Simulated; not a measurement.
## InGa3N4: balancing the decomposition

Computed with DFT PBE, scalar-relativistic, plane waves, PAW. All cells share a 420 eV cutoff and Γ-centred k meshes spaced at most about 0.3 Å⁻¹ (2π included). No spin polarisation.

The zero of energy is the elements' standard structures at the same level (N₂ as a molecule); no fitted shifts are applied.

These are static total energies at zero pressure.

A trial structure of InGa3N4 (reached from: In and Ga ordered on zinc blende sites; relaxed: space group P-4m2 (No. 115), a = 3.294 Å, c = 9.398 Å) has a formation energy of -0.262 eV/atom. At its composition the lowest mixture among the elements and 10 reference phases computed alike (others may be missing) consists of these:

```tsv
phase	source	ΔE_f (eV/atom)
In (solid)	element	-0.002
N2 (gas)	element	0.000
GaN (P6_3mc)	Materials Project	-0.443
```

The lowest database cell of In (-0.002) lies slightly below the reference, hence the non-zero entry.

Problem. Write the balanced decomposition and find its energy per atom, per formula unit and per mole of formula units.

Solution. Balancing In, Ga and N gives 2 InGa3N4 → 2 In + N2 + 6 GaN. The left side holds 16 atoms, and the products take 2/16 (In), 2/16 (N2) and 12/16 (GaN) of them. The mixture therefore lies at 2/16 × (-0.002) + 2/16 × (0.000) + 12/16 × (-0.443) = -0.333 eV/atom. The reaction energy is -0.333 − (-0.262) = -0.071 eV/atom. Times 8 atoms that is -0.568 eV per InGa3N4, and times 96.485 it is -55 kJ per mole of InGa3N4. Decomposition is downhill, so the trial structure is unstable against this mixture. Entropy of the gas would favour the products further at finite temperature.
